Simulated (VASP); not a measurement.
# Pt (Fm-3m) in VASP: a series of runs

Aim: see how the results for Pt move with the level of theory and the settings. Levels: LDA, PBE, PBEsol. Tasks: single point.

Everything below comes from runs of VASP 6.6.1. Logs are shortened: lines on timing, memory, paths and dates and some standing lists are left out, and cuts for length are marked.

### Step 1. Starting point

It takes space group Fm-3m (No. 225, cubic). The conventional cell has a = 3.896 Å, b = 3.896 Å, c = 3.896 Å, α = 90.00°, β = 90.00°, γ = 90.00°. Pt (site symmetry m-3m) is surrounded by 12 Pt at 2.75 Å.

The cell was built by a generator and needn't be a form met in nature.

### Step 2. Single point, LDA

Contents of INCAR:

```
SYSTEM = Pt
ALGO = Fast
EDIFF = 1E-7
ENCUT = 320
GGA = CA
ISIF = 2
ISMEAR = -1
LASPH = .TRUE.
LCHARG = .FALSE.
LREAL = .FALSE.
LWAVE = .FALSE.
NELM = 60
PREC = Accurate
SIGMA = 0.05
```

Contents of KPOINTS:

```
k-points
0
G
  5 5 5
  0 0 0
```

Contents of POSCAR:

```
Pt
1.0
    7.7920000000      0.0000000000      0.0000000000
    0.0000000000      7.7920000000      0.0000000000
    0.0000000000      0.0000000000      7.7920000000
Pt
32
Direct
    0.0000000000      0.0000000000      0.0000000000
    0.0000000000      0.0000000000      0.5000000000
    0.0000000000      0.5000000000      0.0000000000
    0.0000000000      0.5000000000      0.5000000000
    0.5000000000      0.0000000000      0.0000000000
    0.5000000000      0.0000000000      0.5000000000
    0.5000000000      0.5000000000      0.0000000000
    0.5000000000      0.5000000000      0.5000000000
    0.0000000000      0.2500000000      0.2500000000
    0.0000000000      0.2500000000      0.7500000000
    0.0000000000      0.7500000000      0.2500000000
    0.0000000000      0.7500000000      0.7500000000
    0.5000000000      0.2500000000      0.2500000000
    0.5000000000      0.2500000000      0.7500000000
    0.5000000000      0.7500000000      0.2500000000
    0.5000000000      0.7500000000      0.7500000000
    0.2500000000      0.0000000000      0.2500000000
    0.2500000000      0.0000000000      0.7500000000
    0.2500000000      0.5000000000      0.2500000000
    0.2500000000      0.5000000000      0.7500000000
    0.7500000000      0.0000000000      0.2500000000
    0.7500000000      0.0000000000      0.7500000000
    0.7500000000      0.5000000000      0.2500000000
    0.7500000000      0.5000000000      0.7500000000
    0.2500000000      0.2500000000      0.0000000000
    0.2500000000      0.2500000000      0.5000000000
    0.2500000000      0.7500000000      0.0000000000
    0.2500000000      0.7500000000      0.5000000000
    0.7500000000      0.2500000000      0.0000000000
    0.7500000000      0.2500000000      0.5000000000
    0.7500000000      0.7500000000      0.0000000000
    0.7500000000      0.7500000000      0.5000000000
```

Potentials or basis: VASP PAW LDA potentials, release 64 (Pt).

Started as:

```bash
$ cat potpaw_LDA.64/Pt/POTCAR > POTCAR
$ mpirun -np 1 vasp_std > vasp.out
```

OUTCAR:

```text
SYSTEM = Pt
   EDIFF = 1E-7
   ENCUT = 320
   GGA = CA
   ISIF = 2
   ISMEAR = -1
   LASPH = .TRUE.
   LREAL = .FALSE.
   NELM = 60
   PREC = Accurate

 ion  position               nearest neighbor table
   1  0.000  0.000  0.000-   9 2.75  10 2.75  11 2.75  12 2.75  17 2.75  18 2.75  21 2.75  22 2.75
                            25 2.75  27 2.75  29 2.75  31 2.75
   2  0.000  0.000  0.500-   9 2.75  10 2.75  11 2.75  12 2.75  17 2.75  18 2.75  21 2.75  22 2.75
                            26 2.75  28 2.75  30 2.75  32 2.75
   3  0.000  0.500  0.000-   9 2.75  10 2.75  11 2.75  12 2.75  19 2.75  20 2.75  23 2.75  24 2.75
                            25 2.75  27 2.75  29 2.75  31 2.75
   4  0.000  0.500  0.500-   9 2.75  10 2.75  11 2.75  12 2.75  19 2.75  20 2.75  23 2.75  24 2.75
                            26 2.75  28 2.75  30 2.75  32 2.75
   5  0.500  0.000  0.000-  13 2.75  14 2.75  15 2.75  16 2.75  17 2.75  18 2.75  21 2.75  22 2.75
                            25 2.75  27 2.75  29 2.75  31 2.75
   6  0.500  0.000  0.500-  13 2.75  14 2.75  15 2.75  16 2.75  17 2.75  18 2.75  21 2.75  22 2.75
                            26 2.75  28 2.75  30 2.75  32 2.75
   7  0.500  0.500  0.000-  13 2.75  14 2.75  15 2.75  16 2.75  19 2.75  20 2.75  23 2.75  24 2.75
                            25 2.75  27 2.75  29 2.75  31 2.75
   8  0.500  0.500  0.500-  13 2.75  14 2.75  15 2.75  16 2.75  19 2.75  20 2.75  23 2.75  24 2.75
                            26 2.75  28 2.75  30 2.75  32 2.75
   9  0.000  0.250  0.250-   1 2.75   2 2.75   3 2.75   4 2.75  17 2.75  19 2.75  21 2.75  23 2.75
[... 33 lines left out ...]
  26  0.250  0.250  0.500-   2 2.75   4 2.75   6 2.75   8 2.75   9 2.75  10 2.75  13 2.75  14 2.75
                            17 2.75  18 2.75  19 2.75  20 2.75
  27  0.250  0.750  0.000-   1 2.75   3 2.75   5 2.75   7 2.75  11 2.75  12 2.75  15 2.75  16 2.75
                            17 2.75  18 2.75  19 2.75  20 2.75
  28  0.250  0.750  0.500-   2 2.75   4 2.75   6 2.75   8 2.75  11 2.75  12 2.75  15 2.75  16 2.75
                            17 2.75  18 2.75  19 2.75  20 2.75
  29  0.750  0.250  0.000-   1 2.75   3 2.75   5 2.75   7 2.75   9 2.75  10 2.75  13 2.75  14 2.75
                            21 2.75  22 2.75  23 2.75  24 2.75
  30  0.750  0.250  0.500-   2 2.75   4 2.75   6 2.75   8 2.75   9 2.75  10 2.75  13 2.75  14 2.75
                            21 2.75  22 2.75  23 2.75  24 2.75
  31  0.750  0.750  0.000-   1 2.75   3 2.75   5 2.75   7 2.75  11 2.75  12 2.75  15 2.75  16 2.75
                            21 2.75  22 2.75  23 2.75  24 2.75
  32  0.750  0.750  0.500-   2 2.75   4 2.75   6 2.75   8 2.75  11 2.75  12 2.75  15 2.75  16 2.75
                            21 2.75  22 2.75  23 2.75  24 2.75

  LATTYP: Found a simple cubic cell.
 ALAT       =     7.7920000000

  Lattice vectors:

 A1 = (   7.7920000000,   0.0000000000,   0.0000000000)
 A2 = (   0.0000000000,   7.7920000000,   0.0000000000)
 A3 = (   0.0000000000,   0.0000000000,   7.7920000000)

Analysis of symmetry for initial positions (statically):
=====================================================================
 Subroutine PRICEL returns following result:

  LATTYP: Found a face centered cubic cell.
 ALAT       =     3.8960000000

  Lattice vectors:

 A1 = (   1.9480000000,  -1.9480000000,   0.0000000000)
 A2 = (   1.9480000000,   0.0000000000,   1.9480000000)
 A3 = (   0.0000000000,  -1.9480000000,   1.9480000000)

  32 primitive cells build up your supercell.

 Routine SETGRP: Setting up the symmetry group for a
 simple cubic supercell.

 Subroutine GETGRP returns: Found 48 space group operations
 (whereof 48 operations were pure point group operations)
 out of a pool of 48 trial point group operations.

The static configuration has the point symmetry O_h .

Analysis of symmetry for dynamics (positions and initial velocities):
=====================================================================
 Subroutine PRICEL returns following result:

  LATTYP: Found a face centered cubic cell.
 ALAT       =     3.8960000000

  Lattice vectors:

 A1 = (   1.9480000000,  -1.9480000000,   0.0000000000)
 A2 = (   1.9480000000,   0.0000000000,   1.9480000000)
 A3 = (   0.0000000000,  -1.9480000000,   1.9480000000)

  32 primitive cells build up your supercell.

 Routine SETGRP: Setting up the symmetry group for a
 simple cubic supercell.

 Subroutine GETGRP returns: Found 48 space group operations
 (whereof 48 operations were pure point group operations)
 out of a pool of 48 trial point group operations.

The dynamic configuration has the point symmetry O_h .

 Subroutine INISYM returns: Found 48 space group operations
 (whereof 48 operations are pure point group operations),
 and found    32 'primitive' translations

----------------------------------------------------------------------------------------

                                     Primitive cell

  volume of cell :      14.7842

  direct lattice vectors                    reciprocal lattice vectors
     1.948000000 -1.948000000  0.000000000     0.256673511 -0.256673511 -0.256673511
     1.948000000  0.000000000  1.948000000     0.256673511  0.256673511  0.256673511
     0.000000000 -1.948000000  1.948000000    -0.256673511 -0.256673511  0.256673511

  length of vectors
     2.754888020  2.754888020  2.754888020     0.444571563  0.444571563  0.444571563

  position of ions in fractional coordinates (direct lattice)
     0.000000000  0.000000000  0.000000000

  ion indices of the primitive-cell ions
   primitive index   ion index
                 1           1

----------------------------------------------------------------------------------------

 KPOINTS: k-points

Automatic generation of k-mesh.
 Grid dimensions read from file:
 generate k-points for:    5    5    5

 Generating k-lattice:

  Cartesian coordinates                     Fractional coordinates (reciprocal lattice)
     0.025667351  0.000000000  0.000000000     0.200000000  0.000000000  0.000000000
     0.000000000  0.025667351  0.000000000     0.000000000  0.200000000  0.000000000
     0.000000000  0.000000000  0.025667351     0.000000000  0.000000000  0.200000000

  Length of vectors
     0.025667351  0.025667351  0.025667351

  Shift w.r.t. Gamma in fractional coordinates (k-lattice)
     0.000000000  0.000000000  0.000000000

 Subroutine IBZKPT returns following result:
 ===========================================

 Found     10 irreducible k-points:

 Following reciprocal coordinates:
            Coordinates               Weight
  0.000000  0.000000  0.000000      1.000000
  0.200000  0.000000  0.000000      6.000000
  0.400000  0.000000  0.000000      6.000000
  0.200000  0.200000  0.000000     12.000000
  0.400000  0.200000  0.000000     24.000000
  0.400000  0.400000  0.000000     12.000000
  0.200000  0.200000  0.200000      8.000000
  0.400000  0.200000  0.200000     24.000000
  0.400000  0.400000  0.200000     24.000000
  0.400000  0.400000  0.400000      8.000000
   k-points           NKPTS =     10   k-points in BZ     NKDIM =     10   number of bands    NBANDS=    192
   number of dos      NEDOS =    301   number of ions     NIONS =     32
   total plane-waves  NPLWV = 110592
   dimension x,y,z NGX =    48 NGY =   48 NGZ =   48
   dimension x,y,z NGXF=    96 NGYF=   96 NGZF=   96
   ions per type =              32
   NGX,Y,Z   is equivalent  to a cutoff of  10.24, 10.24, 10.24 a.u.
   NGXF,Y,Z  is equivalent  to a cutoff of  20.48, 20.48, 20.48 a.u.
 SYSTEM =  Pt
   PREC   = accura    normal or accurate (medium, high low for compatibility)
   ISTART =      0    job   : 0-new  1-cont  2-samecut
   ICHARG =      2    charge: 1-file 2-atom 10-const
   ISPIN  =      1    spin polarized calculation?
   LNONCOLLINEAR =      F non collinear calculations
   LSORBIT =      F    spin-orbit coupling
   LASPH  =      T    aspherical Exc in radial PAW
   ENCUT  =  320.0 eV  23.52 Ry    4.85 a.u.  11.37 11.37 11.37*2*pi/ulx,y,z
   NELM   =     60;   NELMIN=  2; NELMDL= -5     # of ELM steps
   EDIFF  = 0.1E-06   stopping-criterion for ELM
   LREAL  =      F    real-space projection
   EDIFFG = 0.1E-05   stopping-criterion for IOM
   NSW    =      0    number of steps for IOM
   IBRION =     -1    ionic relax: 0-MD 1-quasi-New 2-CG
   NFREE  =      0    steps in history (QN), initial steepest desc. (CG)
   ISIF   =      2    stress and relaxation
   ISYM   =      2    0-nonsym 1-usesym 2-fastsym
   POTIM  = 0.5000    time-step for ionic-motion
   TEBEG  =    0.0;   TEEND  =   0.0 temperature during run
   PSTRESS=    0.0 pullay stress
   NELECT =     320.0000    total number of electrons
   NUPDOWN=      -1.0000    fix difference up-down
   EMIN   =  10.00;   EMAX   =-10.00  energy-range for DOS
   EFERMI =   0.00;   METHOD = LEGACY
   ISMEAR =    -1;   SIGMA  =   0.05  broadening in eV -4-tet -1-fermi 0-gaus
   EFERMI_NEDOS =   21; number of points for ismear=-14 and -15
   IALGO  =     68    algorithm
   IMIX   =      4    mixing-type and parameters
     AMIX     =   0.40;   BMIX     =  1.00
     AMIX_MAG =   1.60;   BMIX_MAG =  1.00
  volume/ion in A,a.u.               =      14.78        99.77
  Fermi-wavevector in a.u.,A,eV,Ry     =   1.437063  2.715656 28.098082  2.065151
  Thomas-Fermi vector in A             =   2.556182
   LORBIT       =      0    0 simple, 1 ext, 2 COOP (PROOUT), +10 PAW based schemes
   GGA     = CA    functional components
   LHFCALC =     F    Hartree Fock is set to
   AEXX    =    0.0000 exact exchange contribution
   IVDW    =     0    specifies the selected vdW correction
   LEPSILON=     F    determine dielectric tensor
   LRPA    =     F    only Hartree local field effects (RPA)
 non-spin polarized calculation
 RMM-DIIS sequential band-by-band and
  energy-cutoff  :      320.00
  volume of cell :      473.09
 maximum number of plane-waves:      6187
 NGX is ok and might be reduce to    48
   NGX = 23   NGY = 23   NGZ = 23

 number of electron     319.9999717 magnetization

 Free energy of the ion-electron system (eV)
  ---------------------------------------------------
  ext. energy  EPLUGINS =         0.00000000
  ---------------------------------------------------
  free energy    TOTEN  =      -240.55938809 eV

  energy without entropy =     -240.14462318  energy(sigma->0) =     -240.35200564

 E-fermi :  11.5326     XC(G=0): -13.8033

 val. band max:       11.5254492221   @ k =   0.4000   0.4000   0.4000
 cond. band min:      11.5378509016   @ k =   0.2000   0.2000   0.0000
 fundamental gap:      0.0124016795
 Fermi energy:        11.5326107952

 k-point     1 :       0.0000    0.0000    0.0000
  band No.  band energies     occupation
      1       1.0578      2.00000
      2       3.8603      2.00000
      3       3.8603      2.00000
      4       3.8603      2.00000
      5       3.8603      2.00000
      6       3.8603      2.00000
[... 1739 lines left out ...]
    171      13.1436      0.00000
    172      13.9233      0.00000
 [bands above 172 left out]

------------------------ aborting loop because EDIFF is reached ----------------------------------------

  FORCE on cell =-STRESS in cart. coord.  units (eV):
  Direction    XX          YY          ZZ          XY          YZ          ZX
  --------------------------------------------------------------------------------------
  -------------------------------------------------------------------------------------
  Total       -2.1645664     -2.1645664     -2.1645664     -0.0000000      0.0000000     -0.0000000
  in kB       -7.3305178     -7.3305178     -7.3305178     -0.0000000      0.0000000     -0.0000000
  external PRESSURE =      -7.3305178 kB  Pullay stress =       0.0000000 kB

 VOLUME and BASIS-vectors are now :
 -----------------------------------------------------------------------------
  energy-cutoff  :      320.00
  volume of cell :      473.09
      direct lattice vectors                 reciprocal lattice vectors
     7.792000000  0.000000000  0.000000000     0.128336756  0.000000000  0.000000000
     0.000000000  7.792000000  0.000000000     0.000000000  0.128336756  0.000000000
     0.000000000  0.000000000  7.792000000     0.000000000  0.000000000  0.128336756

 POSITION                                       TOTAL-FORCE (eV/Angst)
 -----------------------------------------------------------------------------------
      0.00000      0.00000      0.00000        -0.000000     -0.000000     -0.000000
      0.00000      0.00000      3.89600         0.000000     -0.000000     -0.000000
      0.00000      3.89600      0.00000        -0.000000      0.000000      0.000000
      0.00000      3.89600      3.89600        -0.000000      0.000000     -0.000000
      3.89600      0.00000      0.00000         0.000000      0.000000      0.000000
      3.89600      0.00000      3.89600         0.000000     -0.000000     -0.000000
[... 24 lines left out ...]
      5.84400      5.84400      0.00000         0.000000      0.000000      0.000000
      5.84400      5.84400      3.89600         0.000000      0.000000     -0.000000
 -----------------------------------------------------------------------------------
    total drift:                                0.000000     -0.000000      0.000000

  FREE ENERGIE OF THE ION-ELECTRON SYSTEM (eV)
  ---------------------------------------------------
  free  energy   TOTEN  =      -240.5593880936 eV

  energy  without entropy=     -240.1446231809  energy(sigma->0) =     -240.35200564
```

Run time: 8.4 min. Hardware: 1 thread of Intel Xeon 6975P-C (Granite Rapids), shared host; peak memory 0.42 GiB.

What came out:

- Free energy: -240.5594 eV
- Pressure: -0.7 GPa
- Band gap on the k mesh: none (metal or under the smearing width)

Levels at points of the mesh, in eV from the Fermi level:
| k point | band 155 | band 156 | band 157 | band 158 | band 159 | band 160 | band 161 | band 162 | band 163 | band 164 |
| --- | --- | --- | --- | --- | --- | --- | --- | --- | --- | --- |
| (0.00, 0.00, 0.00) | 0.05 | 0.05 | 0.05 | 0.05 | 0.05 | 0.52 | 0.52 | 0.52 | 0.52 | 0.52 |

The run has no spin-orbit coupling, so splittings on Pt are missing.

(Continued in part 2 of 2.)
